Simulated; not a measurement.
TlSbS2 as one 8-atom ordering (I4_1/amd) on the rocksalt lattice at its r2SCAN geometry, run in a PAW code at 2 levels of theory. The cell comes from a prototype generator: it can be a known phase or a hypothetical one. Spin polarisation is off.

The r2SCAN input:
```yaml
crystal:
  lattice:
    - [-2.913463574, 2.913463574, 5.9143239806]
    - [2.913463574, -2.913463574, 5.9143239806]
    - [2.913463574, 2.913463574, -5.9143239806]
  atoms:
    - { symbol: Tl, position: [0.75, 0.25, 0.5] }
    - { symbol: S, position: [0.4802931903, -0.0197068097, 0.5] }
    - { symbol: Tl, position: [0.0, 0.0, 0.0] }
    - { symbol: S, position: [0.7302931903, 0.7302931903, 0.0] }
    - { symbol: Sb, position: [0.25, 0.75, 0.5] }
    - { symbol: S, position: [0.0197068097, 0.5197068097, 0.5] }
    - { symbol: Sb, position: [0.5, 0.5, 0.0] }
    - { symbol: S, position: [0.2697068097, 0.2697068097, 0.0] }
kpoints:
  mp_grid: { grid: [6, 6, 6] }
  band_path:
    path:
      - [0.0, 0.0, 0.0]
      - [0.0, 0.0, 0.5]
      - [0.25, 0.25, 0.25]
      - [0.0, 0.5, 0.0]
      - [0.5, 0.5, -0.5]
      - [0.3106665044, 0.6893334956, -0.3106665044]
      - [-0.3106665044, 0.3106665044, 0.3106665044]
      - [-0.1213330089, 0.1213330089, 0.5]
      - [0.5, 0.5, -0.1213330089]
      - [0.0, 0.0, 0.4]
      - [0.2, 0.3, 0.2]
      - [0.1666666667, -0.1666666667, 0.3333333333]
    npoints: 1
hamiltonian:
  xc: r2scan
scf:
  occupations: { method: fermi_dirac, width: 0.02 }
  n_extra_bands: 6
output:
  forces: true
  stress: true
  eigenvalues: true
```

Main results, then, where recorded, the levels near the gap in eV from the Fermi energy (columns number the bands from 0), one row a point of the path (Γ, X, P, N, M, S, S₀, R, G, Γ–X (0.80), P–N (0.20), (1/6, -1/6, 1/3)):
```
Crystal: 8 atoms, lattice volume = 200.810 Å³
Symmetry: 16 space group operations
Space group: I41/amd (ITA 141)
```
```
Basis set: ecut = 500 eV, 5069 PW (Γ)
k-points: 30 of 216
SCF 1 converged in 7 iterations: F = -39540.520890 eV  dr2 = 1.88e-8
Free energy (F): -39540.520890 eV
Internal energy: -39540.518960 eV  (E = F + TS)
E sigma→0 (E₀):  -39540.519925 eV
Entropy (-TS):   -0.001930 eV (-0.241 meV/atom)
Fermi energy:    8.195507 eV
--- Forces (eV/Å), atoms counted from 1 ---
  atom   1  Tl      0.00000      0.00000      0.00000
  atom   2  S       0.00000      0.00000    -0.00186
  atom   3  Tl      0.00000      0.00000      0.00000
  atom   4  S       0.00000      0.00000    -0.00186
  atom   5  Sb      0.00000      0.00000      0.00000
  atom   6  S       0.00000      0.00000      0.00186
  atom   7  Sb      0.00000      0.00000      0.00000
  atom   8  S       0.00000      0.00000      0.00186
--- Stress (GPa, compression-positive) ---
       -0.003249       0.000000       0.000000
        0.000000      -0.003249       0.000000
        0.000000       0.000000       0.009492
  P = ⅓ Tr σ = 0.0010 GPa (0.010 kbar)
```
```tsv
band_36	band_37	band_38	band_39	band_40	band_41	band_42
-2.564	-2.564	-1.263	-1.126	1.856	2.297	3.252
-0.972	-0.972	-0.095	-0.095	0.054	0.054	1.043
-0.983	-0.983	-0.406	-0.406	0.174	0.174	0.776
-1.594	-1.463	-1.213	-0.310	0.150	1.067	2.681
-3.089	-3.089	-1.468	-1.468	2.456	2.456	3.147
-2.026	-1.699	-0.566	-0.183	0.121	1.358	2.085
-2.026	-1.699	-0.566	-0.183	0.121	1.358	2.085
-1.306	-1.306	-0.320	-0.320	0.557	0.557	1.068
-1.306	-1.306	-0.320	-0.320	0.557	0.557	1.068
-1.332	-0.870	-0.378	0.124	0.278	0.549	0.888
-1.325	-0.988	-0.309	-0.194	-0.051	0.569	0.615
-1.651	-1.301	-0.679	-0.027	0.133	0.972	1.571
```

With r2SCAN the bands overlap by 0.18 eV (counted from 1, band 40 peaks at Γ–X (0.80 of the way from Γ) and band 41 bottoms out at P–N (0.20 of the way from P)): no gap.

HSE06. Against the first input these blocks differ (the band path and keys that only write files left aside):
```yaml
kpoints:
  mp_grid: { grid: [4, 4, 4] }
hamiltonian:
  xc: hse06
```

```
Basis set: ecut = 420 eV, 3907 PW (Γ)
k-points: 13 of 64
SCF 1 converged in 8 iterations: F = -39467.129095 eV  dr2 = 6.54e-10
Exchange kernel: α = 0.2500, screened, ω = 0.2079 Å⁻¹, Wigner–Seitz truncation, v(0) = 1046.7655 eV·Å³, q-mesh 4×4×4
SCF 2 stopped early in 7 iterations: F = -39483.938770 eV  dr2 = 5.68e-6
hybrid outer 1: dexx = +2.702e-2 eV, tail = 1.31e-4 eV
SCF 3 converged in 8 iterations: F = -39483.937739 eV  dr2 = 9.42e-11
hybrid outer 2: dexx = +2.810e-6 eV, tail = 1.98e-8 eV, Δε = 2.16e-3 eV, ΔF = 3.56e-3 eV/Å
Free energy (F): -39483.937738 eV
Internal energy: -39483.936231 eV  (E = F + TS)
E sigma→0 (E₀):  -39483.936985 eV
Entropy (-TS):   -0.001508 eV (-0.188 meV/atom)
Fermi energy:    8.161094 eV
--- Forces (eV/Å), atoms counted from 1 ---
  atom   1  Tl      0.00000      0.00000      0.00000
  atom   2  S       0.00000      0.00000    -0.15713
  atom   3  Tl      0.00000      0.00000      0.00000
  atom   4  S       0.00000      0.00000    -0.15713
  atom   5  Sb      0.00000      0.00000      0.00000
  atom   6  S       0.00000      0.00000      0.15713
  atom   7  Sb      0.00000      0.00000      0.00000
  atom   8  S       0.00000      0.00000      0.15713
--- Stress (GPa, compression-positive) ---
       -0.354000       0.000000       0.000000
        0.000000      -0.354000       0.000000
        0.000000       0.000000      -0.963693
  P = ⅓ Tr σ = -0.5572 GPa (-5.572 kbar)
```
```tsv
band_36	band_37	band_38	band_39	band_40	band_41	band_42
-2.880	-2.880	-1.461	-1.340	2.043	2.484	3.587
-1.132	-1.132	-0.052	-0.052	0.053	0.053	1.137
-1.143	-1.143	-0.402	-0.402	0.235	0.235	0.833
-1.812	-1.689	-1.340	-0.398	0.220	1.179	2.929
-3.496	-3.496	-1.674	-1.674	2.643	2.643	3.484
-2.338	-1.939	-0.674	-0.280	0.212	1.494	2.262
-2.338	-1.939	-0.674	-0.280	0.212	1.494	2.262
-1.507	-1.507	-0.325	-0.325	0.609	0.609	1.189
-1.507	-1.507	-0.325	-0.325	0.609	0.609	1.189
-1.573	-0.987	-0.427	0.192	0.267	0.633	0.954
-1.514	-1.138	-0.316	-0.212	0.013	0.624	0.666
-1.877	-1.532	-0.763	-0.035	0.162	1.074	1.718
```

HSE06 gives no gap: the lowest nominally empty band dips 0.18 eV below the top of the last filled one (its bottom at P–N (0.20 of the way from P), the top at Γ–X (0.80 of the way from Γ)), so the cell is a metal or semimetal at this level. (Only one starting filling was tried, which a hybrid may keep.) The mean pressure at these positions is -0.6 GPa, compression counted positive. The stress of a hybrid is loosely converged here.

The hybrids run on coarser meshes, which limits their stresses and small splittings of levels.

Totals of different functionals can't be compared.

No spin-orbit coupling is included; it can move band edges with weight on the heavy atoms by tenths of an eV.

Timing: 5 timed runs behind this (inputs of 8 atoms) took 11 s to 1.9 min of wall time each (median 41 s), on 2 threads of AMD EPYC 7R13 (Zen 3), plus one NVIDIA H100 GPU for one of the runs. Among them: r2SCAN single point, 15 s on 2 threads; r2SCAN relaxation, 52 s on 2 threads; HSE06 single point, 1.9 min on one NVIDIA H100 GPU, with 2 threads. The times give a sense of scale, and aren't a controlled comparison. The hosts were shared with other jobs. The program was a development build.
